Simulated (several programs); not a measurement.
# What each method gives for SnSSe (Janus 1T monolayer)

A free-standing Janus 1T monolayer of SnSSe, relaxed with r2SCAN in the unnamed code, was computed with several methods. In-plane lattice: a = 3.754 Å, b = 3.754 Å, γ = 120.0°; thickness between the outer nuclei 3.03 Å. Sn is surrounded by 3 S at 2.60 Å and 3 Se at 2.69 Å; S is surrounded by 3 Sn at 2.60 Å; Se is surrounded by 3 Sn at 2.69 Å. Spin-unpolarised throughout. Whether this structure exists isn't addressed.

```
CELL_PARAMETERS angstrom
3.75362 0.00000 0.00000
-1.87681 3.25073 0.00000
0.00000 0.00000 29.87648
ATOMIC_POSITIONS crystal
Sn 0.00000 0.00000 0.30294
S 0.33333 0.66667 0.35117
Se 0.66667 0.33333 0.24961
```
The sheet repeats along a and b alone.

Gaps and times are for a single point on this cell. Times are rough, from shared hosts (Arm Neoverse V1), and each method has its own mesh and cell size. PM6 (MOPAC), PM7 (MOPAC), GFN1-xTB (tblite), GFN2-xTB (tblite) treat a cluster of cells at its zone centre, which samples few k points: where these miss a band edge, the gap comes out too large for that reason alone. Gaps from k meshes are read at a limited set of points (mesh, symmetry points, PBE's band edges), so each method's own least gap may be somewhat smaller. xTB and the PM methods were fitted mostly to molecules, and can miss a solid's gap by electronvolts. Minimal bases can be far off for gaps. Times of the plane-wave ladder aren't listed, since it ran on unlike processors and cards. GLLB-SC's gap includes the derivative discontinuity. d marks a direct gap, i an indirect one (no mark: not told apart), a dash a value that wasn't computed or didn't pass its checks.

```
                              method              kind  gap (eV)  atoms computed  processor time
                         PM6 (MOPAC)    semi-empirical      5.25         cluster               –
                         PM7 (MOPAC)    semi-empirical      5.09         cluster               –
                   GFN1-xTB (tblite)     tight binding      1.48         cluster               –
                   GFN2-xTB (tblite)     tight binding      0.71         cluster               –
              PBE/single zeta (GPAW)       small basis    1.46 i               3               –
light PBE (260 eV and a coarse mesh)  light plane-wave    1.03 i               3           5.9 s
                             PBE+SOC         semilocal    0.91 i               3               –
                                 PBE         semilocal    1.04 i               3               –
                                 LDA         semilocal    0.89 i               3               –
                                PBE0            hybrid    2.43 i               3               –
                              r2SCAN         semilocal    1.34 i               3               –
                               HSE06            hybrid    1.75 i               3               –
                      GLLB-SC (GPAW)   model potential      1.92               3               –
```

Against HSE06 (1.75 eV) and with closed or daggered gaps left aside, the nearest gap at the points sampled is that of GLLB-SC (GPAW) (+0.17 eV) and the farthest that of PM6 (MOPAC) (+3.50 eV). HSE06 is only a yardstick of convenience, and nearness to it can be luck.

Only the rows marked +SOC include spin-orbit coupling.
